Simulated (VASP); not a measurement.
**Li$_{2}$S in VASP 6.6.1, relaxation**

INCAR

```
EDIFFG = -5E-3
NBANDS = 13
NSW = 40
PREC = Accurate
MAGMOM = 3 3 3
ISIF = 3
EDIFF = 1E-7
ENCUT = 600
ISMEAR = -1
ISPIN = 2
IBRION = 2
LWAVE = .FALSE.
NELM = 120
SIGMA = 0.02
GGA = PE
LCHARG = .FALSE.
LASPH = .TRUE.
LREAL = .FALSE.
```

KPOINTS

```
KPOINTS created by Atomic Simulation Environment
0
Gamma
8 8 8
0 0 0
```

POSCAR

```
S  Li
 1.0000000000000000
     0.0000000000000000    2.6251423919999999    2.6251423919999999
     2.6251423919999999    0.0000000000000000    2.6251423919999999
     2.6251423919999999    2.6251423919999999    0.0000000000000000
 S   Li
   1   2
Cartesian
  0.0000000000000000  0.0000000000000000  0.0000000000000000
  1.3125711959999999  1.3125711959999999  1.3125711959999999
  3.9377135879999998  3.9377135879999998  3.9377135879999998
```

The recommended PBE PAW datasets give the neutral cell 12 valence electrons.

Command

```
mpirun -np 1 vasp_std
```

OSZICAR

```
N       E                     dE             d eps       ncg     rms          rms(c)
DAV:   1     0.125287905536E+03    0.12529E+03   -0.60729E+03  1508   0.101E+03
DAV:   2     0.710316212059E+02   -0.54256E+02   -0.51005E+02  1819   0.197E+02
DAV:   3     0.611983383713E+02   -0.98333E+01   -0.97865E+01  2666   0.560E+01
DAV:   4     0.606958857494E+02   -0.50245E+00   -0.50235E+00  1795   0.167E+01
DAV:   5     0.606811847820E+02   -0.14701E-01   -0.14701E-01  2169   0.221E+00    0.371E+01
DAV:   6    -0.456719979174E+01   -0.65248E+02   -0.28895E+02  1644   0.160E+02    0.127E+01
DAV:   7    -0.118203337064E+02   -0.72531E+01   -0.16474E+01  1588   0.290E+01    0.435E+00
DAV:   8    -0.117074993209E+02    0.11283E+00   -0.47411E-01  2136   0.550E+00    0.279E+00
DAV:   9    -0.115617438322E+02    0.14576E+00   -0.20440E-01  2314   0.312E+00    0.826E-01
DAV:  10    -0.115618630297E+02   -0.11920E-03   -0.27112E-02  2075   0.146E+00    0.298E-01
...
DAV:   6    -0.119881674820E+02   -0.12971E-07   -0.20934E-08   804   0.999E-04
  19 F= -.11988167E+02 E0= -.11988167E+02  d E =-.238036E-04  mag=     0.0000
       N       E                     dE             d eps       ncg     rms          rms(c)
DAV:   1    -0.119882135896E+02   -0.46121E-04   -0.59766E-04  1548   0.149E-01    0.444E-02
DAV:   2    -0.119881851286E+02    0.28461E-04   -0.98627E-05  2101   0.599E-02    0.210E-02
DAV:   3    -0.119881802771E+02    0.48514E-05   -0.14805E-05  1785   0.197E-02    0.111E-02
DAV:   4    -0.119881792691E+02    0.10080E-05   -0.81604E-07  2317   0.550E-03    0.585E-03
DAV:   5    -0.119881787110E+02    0.55817E-06   -0.22391E-07  2325   0.305E-03    0.234E-03
DAV:   6    -0.119881787386E+02   -0.27602E-07   -0.30297E-08   825   0.132E-03
  20 F= -.11988179E+02 E0= -.11988179E+02  d E =-.350602E-04  mag=     0.0000
```

Standard output (part)

```
POSCAR found type information on POSCAR S Li
 POSCAR found :  2 types and       3 ions
 LDA part: xc-table for (Slater+PW92), standard interpolation
 POSCAR, INCAR and KPOINTS ok, starting setup
 WAVECAR not read
 entering main loop
 curvature:   0.00 expect dE= 0.000E+00 dE for cont linesearch  0.000E+00
 search vector abs. value=  0.660E+00
 bond charge predicted
 trial-energy change:   -0.391202  1 .order   -0.414599   -0.660406   -0.168793
 bond charge predicted
 curvature:  -0.14 expect dE=-0.112E-02 dE for cont linesearch -0.112E-02
 ZBRENT: interpolating
 opt :   1.4532  next Energy=   -11.988265 (dE=-0.425E+00)
 bond charge predicted
 curvature:  -0.89 expect dE=-0.346E-04 dE for cont linesearch -0.346E-04
 ZBRENT: interpolating
 opt :   1.4242  next Energy=   -11.988185 (dE=-0.425E+00)
 bond charge predicted
 curvature:  -0.95 expect dE=-0.411E-04 dE for cont linesearch -0.411E-04
 ZBRENT: accuracy reached
 trial: gam=-0.00802 g(F)=  0.189E-49 g(S)=  0.432E-04 ort = 0.534E-02 (trialstep = 0.108E+01)
 search vector abs. value=  0.293E-08
 bond charge predicted
 ZBRENT: can't locate minimum, use default step
 bond charge predicted
 curvature:  -0.03 expect dE=-0.125E-05 dE for cont linesearch -0.121E-05
 trial: gam= 0.02729 g(F)=  0.575E-49 g(S)=  0.455E-04 ort = 0.359E-06 (trialstep = 0.112E-03)
 search vector abs. value=  0.456E-04
 bond charge predicted
 ZBRENT: can't locate minimum, use default step
 bond charge predicted
...
```

```tsv
ionic step	ΔE (meV/atom)	volume (Å³)	largest force (eV/Å)	pressure (GPa)	electronic steps
1	0.0	36.18	0.000	16.38	20
2	-130.4	43.03	0.000	3.52	11
3	-139.4	47.91	0.000	-1.36	11
4	-141.7	46.40	0.000	-0.10	9
5	-141.7	46.18	0.000	0.10	7
6	-141.7	46.18	0.000	0.11	2
7	-141.7	46.18	0.000	0.11	2
14	-141.7	46.18	0.000	0.10	2
15	-141.7	46.19	0.000	0.10	2
16	-141.7	46.19	0.000	0.10	2
17	-141.7	46.19	0.000	0.09	5
18	-141.7	46.21	0.000	0.08	6
19	-141.7	46.23	0.000	0.06	6
20	-141.7	46.28	0.000	0.01	6
```

It converged. Results: relaxed cell vector lengths 4.030, 4.030, 4.030 Å; relaxed cell volume 46.28 Å³; magnetic moment of the cell 0.00 μB.

 The volume moved far on the plane waves of the start cell, so a restart from CONTCAR is due.

On sound settings the PBE relaxation ends at 46.28 Å³.

The run took about 5 min on one core of a shared host (Intel Xeon Platinum 8488C) and held 0.19 GiB at most.
